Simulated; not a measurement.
What a trial cell of ScF3 relaxes into

Computed with DFT PBE, scalar-relativistic, plane waves, PAW. Cutoff 420 eV, Γ-centred k mesh, Gaussian smearing, no spin polarisation in the final step.

ScF3 was placed on the anti-Li3N structure type (P6/mmm, No. 191), with Sc in place of N, F in place of Li, at a guessed volume.

```yaml
crystal:
  lattice:
    - [4.18742, 0.00000, 0.00000]
    - [-2.09371, 3.62641, 0.00000]
    - [0.00000, 0.00000, 4.41939]
  atoms:
    - { symbol: Sc, position: [0.00000, 0.00000, 0.00000] }
    - { symbol: F, position: [0.00000, 0.00000, 0.50000] }
    - { symbol: F, position: [0.33333, 0.66667, 0.00000] }
    - { symbol: F, position: [0.66667, 0.33333, 0.00000] }
```

Cell and atoms relax at zero pressure; the relaxation can't lower the symmetry of the start. After a coarse first stage the cell is made exact in the group found at 0.06 Å.

Formation energies are uncorrected and refer to the elements' standard structures at the same level (F₂ as a molecule).

Describe the relaxed structure.

It keeps P6/mmm (No. 191). The result has the Li3N structure. Conventional cell: a = 3.856 Å, c = 4.045 Å. Around Sc lie 2 F at 2.02 Å and 6 F at 2.23 Å; around F on Wyckoff site b (1 atom of the primitive cell) lie 2 Sc at 2.02 Å; F on Wyckoff site c (2 atoms of the primitive cell) is coordinated by 3 F at 2.23 Å and 3 Sc at 2.23 Å.

```
Sc F
1.0
     3.85649    0.00000    0.00000
    -1.92825    3.33982    0.00000
     0.00000    0.00000    4.04475
Sc F
1 3
Direct
  0.00000 0.00000 0.00000
  0.00000 0.00000 0.50000
  0.33333 0.66667 0.00000
  0.66667 0.33333 0.00000
```

What are its volume, energy, density and gap?

The volume per atom is 13.02 Å³, the density is 3.25 g/cm³ and the energy over the elements is -3.777 eV/atom. The gap on the 6×6×6 mesh is 4.92 eV.

The final run used a 6×6×6 mesh on its 4-atom cell and 0.02 eV smearing. A later test with randomly moved atoms lowered the energy by 39 meV/atom on a coarse mesh, so it isn't stable against such moves and is likely a saddle point held by symmetry.

Cost: 6 runs of about 3.3 core-minutes in all, on Arm Neoverse V1 (shared hosts).